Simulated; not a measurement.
Theory: DFT PBE, scalar-relativistic, plane waves, PAW. Settings: cutoff 420 eV, Γ-centred meshes spaced at most about 0.3 Å⁻¹, and about 0.25 Å⁻¹ or finer for metals (2π included), Gaussian smearing. No spin polarisation.

All energies are static (0 K, no zero-point motion).

Two forms of Ti2Ge5Ru were relaxed alike.

A.

Space group P4/mbm (No. 127). a = 9.379 Å, b = 9.379 Å, c = 2.961 Å, α = 90.00°, β = 90.00°, γ = 90.00°
```csv
atom,site,symmetry,x,y,z
Ti,4h,m.2m,0.6810,0.8190,0.5000
Ge,8i,m..,0.2155,0.9322,0.0000
Ge,2d,m.mm,0.0000,0.5000,0.0000
Ru,2b,4/m..,0.0000,0.0000,0.5000
```

B.

Space group P4/mmm (No. 123). a = 4.905 Å, b = 4.905 Å, c = 5.446 Å, α = 90.00°, β = 90.00°, γ = 90.00°
```
atom  site  symmetry       x       y       z
  Ti    1c     4/mmm  0.5000  0.5000  0.0000
  Ti    1b     4/mmm  0.0000  0.0000  0.5000
  Ge    4i      2mm.  0.5000  0.0000  0.2570
  Ge    1a     4/mmm  0.0000  0.0000  0.0000
  Ru    1d     4/mmm  0.5000  0.5000  0.5000
```

Question: Which is lower in energy, and by how much?

Answer: A is lower, by 131 meV/atom. A has space group P4/mbm (No. 127), 16.3 Å³/atom and no gap on its mesh; B has space group P4/mmm (No. 123), 16.4 Å³/atom and no gap. Counting Ge atoms around Ru and Ti (those within 1.25 times the shortest such distance or 1.15 times the sum of covalent radii, 1.27 where that leaves under three; a plus sign parts nearer from farther groups; a slash parts the counts of unlike sites), A has Ti 10, Ru 8 and B has Ti 10/8+4, Ru 8. Both come from invented guesses.

Cells relaxed within their symmetry can be saddle points.
